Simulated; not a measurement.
# A single-point run on GePd

One self-consistent run on GePd (a known structure type filled with other elements, at an estimated volume), nothing relaxed, to see gap or metal, charges, bonding, and the stress on the cell.

Computed, not measured: unnamed code, DFT, PBE, spin-orbit coupling, plane waves, PAW.

**1. The system as given**

Symmetry: P2_1/c, No. 14, monoclinic system. Conventional cell: a = 4.741 Å, b = 4.720 Å, c = 5.719 Å, α = 90.00°, β = 115.92°, γ = 90.00°. Pd (site symmetry 1) is surrounded by 5 Ge at 2.37 to 2.64 Å. Ge (site symmetry 1) has 5 Pd at 2.37 to 2.64 Å as nearest neighbours.

Symmetry-reduced, conventional setting; the input below types the cell that was run:

```cif
data_structure
_symmetry_space_group_name_H-M 'P2_1/c'
_symmetry_Int_Tables_number 14
_cell_length_a 4.7406
_cell_length_b 4.7199
_cell_length_c 5.7191
_cell_angle_alpha 90.000
_cell_angle_beta 115.920
_cell_angle_gamma 90.000
_cell_volume 115.09
loop_
_atom_site_label
_atom_site_type_symbol
_atom_site_symmetry_multiplicity
_atom_site_Wyckoff_symbol
_atom_site_fract_x
_atom_site_fract_y
_atom_site_fract_z
_atom_site_occupancy
Pd1 Pd 4 e 0.30060 0.85010 0.10060 1
Ge1 Ge 4 e 0.80300 0.86200 0.60600 1
```

The run starts from a saved solution of this cell (checkpoint.read), perhaps found on another mesh. In it: no atom with a moment over 0.3 μB.

**2. The calculation**

Input file input.yaml:

```yaml
crystal:
  lattice:
    - [4.740571, 0.0, 0.0]
    - [0.0, 4.719905, 0.0]
    - [2.240674, 0.0, 5.143757]
  atoms:
    - { symbol: Pd, position: [0.2, 0.8501, 0.1006] }
    - { symbol: Pd, position: [0.3, 0.3501, 0.3994] }
    - { symbol: Pd, position: [0.8, 0.1499, 0.8994] }
    - { symbol: Pd, position: [0.7, 0.6499, 0.6006] }
    - { symbol: Ge, position: [0.197, 0.862, 0.606] }
    - { symbol: Ge, position: [0.303, 0.362, 0.894] }
    - { symbol: Ge, position: [0.803, 0.138, 0.394] }
    - { symbol: Ge, position: [0.697, 0.638, 0.106] }
  symmetry: { tolerance: 0.0003 }
kpoints:
  mp_grid: { grid: [4, 4, 4], shift: [0, 0, 0] }
  band_path:
    path:
      - [0.0, 0.0, 0.0]
      - [0.0, 0.5, 0.0]
      - [0.0, 0.5, 0.5]
      - [0.0, 0.0, 0.5]
      - [0.0, 0.0, 0.0]
      - [-0.5, 0.0, 0.0]
      - [-0.5, 0.5, 0.0]
      - [0.0, 0.5, 0.0]
      - [-0.5, 0.5, -0.5]
    npoints: 6
magnetization:
  noncollinear: true
  spin_orbit: true
scf:
  occupations: { method: fermi_dirac }
  lower_state_search: "off"
  max_iter: 200
hamiltonian:
  pseudopotentials: { kind: paw_fr }
  xc: pbe
basis:
  ecutwfc: 420
  fft_grid_basis: typed
output:
  forces: true
  stress: true
  eigenvalues: true
  bader: true
  populations: true
  elf: true
  write_potential: true
  volumetric_format: npy
  dos:
    e_range: [-12, 8]
    de: 0.05
    projected: { site_lists: { Ge: [Ge], Pd: [Pd] } }
    method: { smearing: { sigma: 0.1, scheme: gaussian } }
checkpoint:
  read: saved_state
```

The program printed (excerpt; [...] marks lines left out):

```text
Warning: checkpoint.read: basis.xc_grid differs: saved 1, current 2 (points along each axis for each point of the dense box; where the key is left out runs that use forces, runs that use the stress, dielectric runs by a finite field, finite-displacement phonons, runs of [...]
Warning: RAYON_NUM_THREADS=4 ignored (pool sized by the plan → 4); use --threads N
[...]
Pseudopotentials: kind: paw_fr
Pseudopotential: Pd, paw_fr, valence charge 18, recommended cutoff 420 eV (normal), Pd.paw#standard-fr
Pseudopotential: Ge, paw_fr, valence charge 14, recommended cutoff 420 eV (normal), Ge.paw#standard-fr
Functional definition: PBE
[...]
non-collinear run that drives no moment, with spin-orbit: no starting moment large enough to seed its density (crystal.atoms[].spin), no starting occupations that ask for one, no magnetisation constraint and no magnetic field, so the semilocal B_xc is pinned to zero
Crystal: 8 atoms, lattice volume = 115.092 Å³
Basis set: ecut = 420 eV, 2251 PW (Γ), exchange–correlation on 64×64×80 points (8 copies of the dense FFT grid, shifted against one another)
Bands: 154, of which v1, the nominal top of the filled ones, is band 128 counted from 1 (127 counted from 0)
Symmetry: 4 space group operations + 4 with time reversal
Magnetic group: BNS 14.76 (UNI 83), of the structure as read, at distance tolerance 1.5e-3 Å
k-points: 30 of 64
Projection manifold: j_resolved (fully-relativistic pseudo-atomic orbitals)
[...]
Entropy (-TS):   -0.119937 eV (-14.992 meV/atom)
Fermi energy:    18.839695 eV
[...]
--- Forces (eV/Å), atoms counted from 1 ---
  atom   1  Pd     0.63697464    -0.08631116    -0.54668257
  atom   2  Pd    -0.63697464    -0.08631116     0.54668257
  atom   3  Pd    -0.63697464     0.08631116     0.54668257
  atom   4  Pd     0.63697464     0.08631116    -0.54668257
  atom   5  Ge     0.81461824    -0.92821949    -0.84734734
  atom   6  Ge    -0.81461824    -0.92821949     0.84734734
  atom   7  Ge    -0.81461824     0.92821949     0.84734734
  atom   8  Ge     0.81461824     0.92821949    -0.84734734
[...]
--- Stress (GPa, compression-positive) ---
       20.421905      -0.000000      -3.231605
       -0.000000      23.958120      -0.000000
       -3.231605      -0.000000      23.525603
  P = ⅓ Tr σ = 22.6352 GPa (226.352 kbar)
--- Band table (eV; the first three rows and the last of 30) ---
[...]
--- Löwdin populations: 8 sites ---
  site symbol       q [e]
     0     Pd     17.2667
     1     Pd     17.2667
     2     Pd     17.2667
     3     Pd     17.2667
     4     Ge     14.5623
     5     Ge     14.5623
     6     Ge     14.5623
     7     Ge     14.5623
  spilling = 0.005343 (of n_electrons = 128.000000)
--- Bader charges: 8 sites ---
  site symbol  charge [e]  shift [e]  m_x [muB]  m_y [muB]  m_z [muB]
     0     Pd     -0.3840     0.0003     0.0000     0.0000     0.0000
     1     Pd     -0.3840     0.0003     0.0000     0.0000     0.0000
     2     Pd     -0.3839     0.0003     0.0000     0.0000     0.0000
     3     Pd     -0.3840     0.0003     0.0000     0.0000     0.0000
     4     Ge      0.3840     0.0003     0.0000     0.0000     0.0000
     5     Ge      0.3840     0.0003     0.0000     0.0000     0.0000
     6     Ge      0.3840     0.0003     0.0000     0.0000     0.0000
     7     Ge      0.3840     0.0003     0.0000     0.0000     0.0000
  estimated error of the sums over rays = 6.7e-4 e
```

Run time: 2.1 min. Hardware: 4 threads of an x86-64 CPU, shared host; peak memory 2.2 GiB.

**3. How far from equilibrium**

Sizes of the largest forces and where they point against the nearest neighbour:

| atom | force (eV/Å) | nearest | distance (Å) | direction |
| --- | --- | --- | --- | --- |
| Ge5 | 1.498 | Pd3 | 2.37 | away from it |
| Ge6 | 1.498 | Pd4 | 2.37 | away from it |
| Ge7 | 1.498 | Pd1 | 2.37 | away from it |
| Ge8 | 1.498 | Pd2 | 2.37 | away from it |
| Pd1 | 0.844 | Ge7 | 2.37 | away from it |
| Pd2 | 0.844 | Ge8 | 2.37 | away from it |
| Pd3 | 0.844 | Ge5 | 2.37 | away from it |
| Pd4 | 0.844 | Ge6 | 2.37 | away from it |

Principal stresses (compression positive): 18.39, 23.96, 25.56 GPa; their mean, the pressure, is 22.64 GPa.

**4. Band structure**

Levels near the Fermi level at the path's corners (eV):

| point | band 130 | band 131 | band 132 | band 133 | band 134 | band 135 |
| --- | --- | --- | --- | --- | --- | --- |
| Γ | -0.04 | 0.91 | 0.91 | 2.04 | 2.04 | 2.50 |
| Z | -0.11 | -0.11 | -0.11 | 0.90 | 0.90 | 0.90 |
| D | 1.64 | 1.67 | 1.67 | 2.30 | 2.30 | 2.33 |
| B | 0.51 | 0.51 | 0.51 | 2.73 | 2.73 | 2.73 |
| Γ | -0.04 | 0.91 | 0.91 | 2.04 | 2.04 | 2.50 |
| A | 0.48 | 0.48 | 0.48 | 1.81 | 1.81 | 1.81 |
| E | 0.11 | 0.17 | 0.17 | 2.07 | 2.07 | 2.13 |
| Z | -0.11 | -0.11 | -0.11 | 0.90 | 0.90 | 0.90 |
| C2 | 1.11 | 1.11 | 1.11 | 2.96 | 2.96 | 2.96 |

The same bands between the corners:

```
distance (1/Å)  band 132  band 133
          0.00      0.91      2.04
          0.22      0.70      1.39
          0.44      0.72      1.41
          0.67     -0.11      0.90
          0.87      0.26      1.36
          1.07      0.87      2.29
          1.28      1.67      2.30
          1.50      1.35      2.18
          1.72      0.79      2.29
          1.94      0.51      2.73
          2.15      0.98      1.34
          2.35      0.76      1.40
          2.55      0.91      2.04
          2.79      0.56      1.45
          3.03      1.55      1.58
          3.28      0.48      1.81
          3.50      0.32      1.83
          3.72      0.19      2.14
          3.94      0.17      2.07
          4.18     -0.12      2.21
          4.42     -0.28      1.50
          4.66     -0.11      0.90
          4.91     -0.08      1.64
          5.16      0.46      3.10
          5.40      1.11      2.96
```

**5. Total and projected density of states**

Counts of states in windows (eV from the Fermi level; Gaussian smearing of 0.1 eV), total and projected:

| from | to | total | Ge s | Ge p | Pd d |
| --- | --- | --- | --- | --- | --- |
| -8.0 | -7.0 | 0.61 | 0.03 | 0.33 | 0.22 |
| -7.0 | -6.0 | 4.63 | 0.11 | 2.05 | 2.36 |
| -6.0 | -5.0 | 7.38 | 0.14 | 1.77 | 5.37 |
| -5.0 | -4.0 | 12.60 | 0.16 | 1.44 | 10.87 |
| -4.0 | -3.0 | 9.90 | 0.16 | 1.06 | 8.55 |
| -3.0 | -2.0 | 6.88 | 0.20 | 1.09 | 5.43 |
| -2.0 | -1.0 | 2.65 | 0.34 | 0.78 | 1.40 |
| -1.0 | 0.0 | 3.26 | 0.58 | 1.16 | 1.40 |
| 0.0 | 1.0 | 2.90 | 0.47 | 1.42 | 0.85 |
| 1.0 | 2.0 | 2.83 | 0.35 | 1.64 | 0.58 |
| 2.0 | 3.0 | 3.19 | 0.31 | 1.97 | 0.47 |
| 3.0 | 4.0 | 2.92 | 0.14 | 1.83 | 0.32 |
| 4.0 | 5.0 | 3.10 | 0.09 | 1.83 | 0.23 |

**6. Charges**

Gathered by element (positive charge: electrons given up): Löwdin charges also hold the electrons that the projection spills.

| element | atoms | Bader charge (e) | Bader volume (Å³) | Löwdin charge (e) |
| --- | --- | --- | --- | --- |
| Pd | 4 | -0.38 | 15.6 | +0.73 |
| Ge | 4 | +0.38 | 13.2 | -0.56 |

The Löwdin projection spills 0.5 % of the electrons and depends on the orbitals chosen; where it disagrees with Bader's partition, neither is an observable.

**7. Maps of the fields**

Maps in the plane spanned by a and b at height 0.101 along c (axes of the input's cell), one cell: a runs left to right (14 points from zero), b bottom to top (14 points), 90° apart. Near the nuclei they are pseudo-fields.

Valence density. Values in e/Å³, 14 rows by 14 columns:
```
 0.63  3.29  9.27 11.00  6.99  1.58  0.37  0.21  0.20  0.24  0.26  0.24  0.22  0.27
 0.87  5.47 12.60 13.80 10.30  2.68  0.50  0.28  0.29  0.36  0.38  0.34  0.28  0.32
 0.75  3.92 10.40 12.00  8.03  1.92  0.49  0.37  0.51  0.94  1.18  0.73  0.43  0.37
 0.47  1.22  3.59  4.67  2.51  0.77  0.39  0.46  1.16  6.80 12.70  3.19  0.70  0.40
 0.30  0.41  0.66  0.76  0.56  0.34  0.31  0.48  2.04 24.60 52.50  9.12  0.94  0.38
 0.22  0.23  0.28  0.31  0.27  0.23  0.25  0.41  1.29  9.03 17.50  3.98  0.70  0.30
 0.17  0.20  0.24  0.26  0.25  0.22  0.23  0.32  0.56  1.18  1.52  0.84  0.38  0.22
 0.16  0.20  0.26  0.30  0.28  0.24  0.22  0.25  0.33  0.43  0.45  0.36  0.24  0.17
 0.16  0.20  0.28  0.32  0.29  0.25  0.22  0.22  0.25  0.30  0.31  0.26  0.20  0.16
 0.18  0.21  0.26  0.29  0.27  0.23  0.20  0.21  0.24  0.30  0.33  0.29  0.22  0.18
 0.20  0.21  0.24  0.24  0.23  0.20  0.18  0.20  0.27  0.41  0.49  0.40  0.28  0.21
 0.21  0.23  0.26  0.26  0.23  0.19  0.17  0.19  0.29  0.48  0.58  0.47  0.31  0.24
 0.26  0.35  0.51  0.57  0.42  0.25  0.17  0.18  0.24  0.38  0.45  0.38  0.28  0.23
 0.37  0.94  2.54  3.30  1.76  0.56  0.23  0.17  0.20  0.26  0.29  0.26  0.23  0.24
```

ELF less spin currents. Values, 14 rows by 14 columns:
```
0.24 0.50 0.52 0.46 0.54 0.41 0.19 0.24 0.30 0.32 0.31 0.29 0.26 0.21
0.30 0.53 0.38 0.23 0.48 0.47 0.23 0.34 0.45 0.42 0.40 0.41 0.39 0.24
0.29 0.51 0.48 0.41 0.53 0.44 0.26 0.42 0.41 0.36 0.33 0.39 0.42 0.34
0.26 0.38 0.51 0.53 0.48 0.30 0.30 0.41 0.33 0.08 0.04 0.17 0.40 0.42
0.31 0.23 0.28 0.30 0.25 0.22 0.34 0.38 0.23 0.01 0.03 0.06 0.36 0.42
0.32 0.28 0.29 0.30 0.28 0.26 0.32 0.36 0.30 0.06 0.02 0.14 0.37 0.40
0.27 0.33 0.39 0.40 0.36 0.28 0.27 0.35 0.38 0.33 0.29 0.36 0.37 0.34
0.23 0.32 0.36 0.36 0.34 0.28 0.24 0.30 0.39 0.41 0.41 0.40 0.36 0.25
0.23 0.30 0.33 0.34 0.33 0.29 0.24 0.23 0.28 0.33 0.34 0.32 0.26 0.21
0.24 0.30 0.34 0.35 0.34 0.30 0.24 0.20 0.19 0.19 0.20 0.22 0.23 0.22
0.27 0.30 0.34 0.35 0.34 0.29 0.23 0.19 0.17 0.20 0.23 0.22 0.22 0.24
0.28 0.27 0.26 0.26 0.25 0.24 0.22 0.19 0.19 0.24 0.26 0.23 0.22 0.26
0.24 0.21 0.22 0.24 0.20 0.18 0.19 0.19 0.19 0.22 0.24 0.21 0.22 0.25
0.20 0.32 0.47 0.50 0.43 0.24 0.17 0.19 0.20 0.21 0.22 0.21 0.22 0.23
```

Atoms within 0.2 Å of the plane, in fractions of a and b: Pd at (0.20, 0.85), Ge at (0.70, 0.64).

Along short contacts, where the density is least:

| contact | length (Å) | minimum at (fraction) | density (e/Å³) | ELF less spin currents |
| --- | --- | --- | --- | --- |
| Pd1–Ge7 | 2.371 | 0.53 | 0.541 | 0.36 |

```
fraction  Pd1–Ge7
     0.2     8.79
     0.3     3.32
     0.4    0.978
     0.5    0.559
     0.6    0.591
     0.7     1.18
     0.8      5.6
```

(Smooth valence density in e/Å³ at fractions of each contact.)

**8. What came out**

| quantity | value |
| --- | --- |
| largest force | 1.498 eV/Å on Ge |
| pressure | 22.6 GPa |
| formation energy (elements from separate runs) | -0.17 eV/atom |
| character | metal |
| density of states, mean within 0.25 eV of the Fermi level | 3.7 per eV per cell |
| Bader charges | Pd -0.38, Ge +0.38 e |
| moments | none |

The cell is metallic; within 0.25 eV of the Fermi level the density of states averages 3.7 per eV per cell, mostly Ge p (46 %), Pd d (34 %) and Ge s (15 %). Ge feels the largest force, 1.50 eV/Å, so the positions are not relaxed. No moment forms. No starting moment was given, so this is set by the input, not found. Set against separate runs on the elements (Pd fcc, Ge diamond), it forms at -0.17 eV per atom, so it holds against falling apart into elements.

Limits of this run: the k mesh is coarse for a cell without a gap.
